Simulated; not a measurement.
**Structure search for Sc3NbO2**

The calculation used DFT PBE, scalar-relativistic, plane waves, PAW. All cells share a 420 eV cutoff and Γ-centred k meshes spaced at most about 0.3 Å⁻¹ (about 0.25 or finer for metals, 2π included). No spin polarisation.

Energies over the elements count from the elements' standard structures at the same level (O₂ as a molecule), with no fitted energy shifts.

All energies are static (0 K, no zero-point motion). The comparison covers the computed candidates alone. A magnetic state wasn't ruled out in cells without spin, among them P-3m1, P6/mmm at 14.9 Å³/atom, P6/mmm at 17.5 Å³/atom, P6/mmm at 33.5 Å³/atom.

Invented guesses were relaxed alike, and ends that match in structure were merged. ΔE counts from the first row. Coordination counts O atoms around Nb and Sc (those within 1.25 times the shortest such distance or 1.15 times the sum of covalent radii; a plus sign parts nearer from farther groups; the shortest distance is added where it is long for a bond; a slash parts the counts of unlike sites). The ends were matched against large subsets of the Crystallography Open Database and the Materials Project, so a missing match doesn't prove that a structure is unreported.

```tsv
#	reached from	type and space group	atoms	Å³/atom	coordination	ΔE (meV/atom)	gap on mesh (eV)	in databases	checks
1	Li3YBi2 type (P-3m1)	P-3m1 (No. 164)	6	14.5	Sc 3/6, Nb 6+6 from 4.2 Å	0	0.00	no match	no imaginary mode at Γ (other wave vectors untested)
2	LaNi2Rh3 type (P6/mmm)	P6/mmm (No. 191)	6	14.9	Sc 4, Nb 6 from 3.5 Å	353	0.00	no match	-
3	random cell	P6/mmm (No. 191)	6	17.5	Sc 2/12 from 3.7 Å, Nb 6 from 3.1 Å	1605	0.00	no match	-
4	random cell	P6/mmm (No. 191)	6	33.5	Sc 2/6 from 3.7 Å, Nb 2	1842	0.00	no match	-
```

The lowest: Space group P-3m1 (No. 164), trigonal, a = 3.139 Å, c = 10.176 Å. Around Sc on a site of symmetry 3m lie 3 O at 2.29 Å, 3 Nb at 3.03 Å and 9 Sc at 3.14–3.21 Å; around Sc on a site of symmetry -3m lie 6 O at 2.20 Å and 12 Sc at 3.14–3.21 Å; Nb is surrounded by 6 Sc at 3.03 Å and 6 Nb at 3.14 Å; O is surrounded by 6 Sc at 2.20–2.29 Å. Its energy over the elements is −1.91 eV/atom. Whether it is stable depends on the other phases of the system, which aren't compared here. An observed structure of this formula, if there is one, may be missing.

```xyz
6
Lattice="3.1393 0.0000 0.0000 -1.5696 2.7187 0.0000 0.0000 0.0000 10.1759" Properties=species:S:1:pos:R:3 pbc="T T T"
Sc    1.5696    0.9062    2.4330
Sc    0.0000    1.8125    7.7429
Sc    0.0000    0.0000    5.0879
Nb    0.0000    0.0000    0.0000
O     1.5696    0.9062    6.3359
O     0.0000    1.8125    3.8400
```

The second: Space group P6/mmm (No. 191), hexagonal, a = 6.107 Å, c = 2.767 Å. Sc is surrounded by 4 O at 2.24 Å, 2 Sc at 2.77 Å, 4 Sc at 3.05 Å and 4 Nb at 3.35 Å; Nb has 2 Nb at 2.77 Å and 12 Sc at 3.35 Å; O has 6 Sc at 2.24 Å and 2 O at 2.77 Å. Counting O atoms around Nb and Sc, the first has Sc 3/6, Nb 6+6 from 4.2 Å and the second has Sc 4, Nb 6 from 3.5 Å. Cells relaxed within their symmetry can be saddle points.

```
Sc Nb O
1.0
     6.10704    0.00000    0.00000
    -3.05352    5.28886    0.00000
     0.00000    0.00000    2.76685
Sc Nb O
3 1 2
Direct
  0.50000 0.50000 0.50000
  0.50000 0.00000 0.50000
  0.00000 0.50000 0.50000
  0.00000 0.00000 0.00000
  0.66667 0.33333 0.00000
  0.33333 0.66667 0.00000
```

Some candidate types were left out of the draw beforehand, so a known form may be missing.
